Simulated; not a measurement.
The calculation used DFT PBE, scalar-relativistic, plane waves, PAW. All cells share a 420 eV cutoff and Γ-centred k meshes spaced at most about 0.3 Å⁻¹ (about 0.25 or finer for metals, 2π included). Spin is collinear.

Temperature and zero-point effects are left out.

Question: Order these relaxed structures of WBrCl₃ by energy, lowest first, with the energy over the lowest of them.
A.
(parallel moments up to 1.0 μB)
```
CELL_PARAMETERS angstrom
5.56389 3.21231 2.46400
-5.56389 3.21231 2.46400
0.00000 -6.42463 2.46400
ATOMIC_POSITIONS crystal
W 0.73267 0.73267 0.73267
Br 0.40866 0.40866 0.40866
Cl 0.05205 0.72129 0.72129
Cl 0.72129 0.72129 0.05205
Cl 0.72129 0.05205 0.72129
```

B.
(parallel moments up to 2.2 μB)
```
CELL_PARAMETERS angstrom
4.73586 0.00000 0.00000
0.00000 4.73586 0.00000
0.00000 0.00000 8.33799
ATOMIC_POSITIONS crystal
W 0.50000 0.50000 0.23587
Br 0.00000 0.00000 0.66598
Cl 0.00000 0.50000 0.30289
Cl 0.00000 0.00000 0.93088
Cl 0.50000 0.00000 0.30289
```

Answer: A (0 meV/atom), B (860 meV/atom). Forms: A R3m; B P4mm. Counting Br or Cl atoms around W (for each partner element, those within 1.25 times its shortest distance or 1.15 times the sum of covalent radii, where it is the nearest in units of that sum or under 1.3): A has W 4; B has W 4. Both come from invented guesses.

No dispersion correction is applied, so the spacing and binding between layers, chains or molecules are poorly described (R3m, P4mm), and this can change margins and order among such cells. These runs have no spin–orbit coupling, which can matter for W. Another magnetic order may lie lower. Cells relaxed within their symmetry can be saddle points. Some types were kept out of the candidates beforehand, so the set may lack a known form.
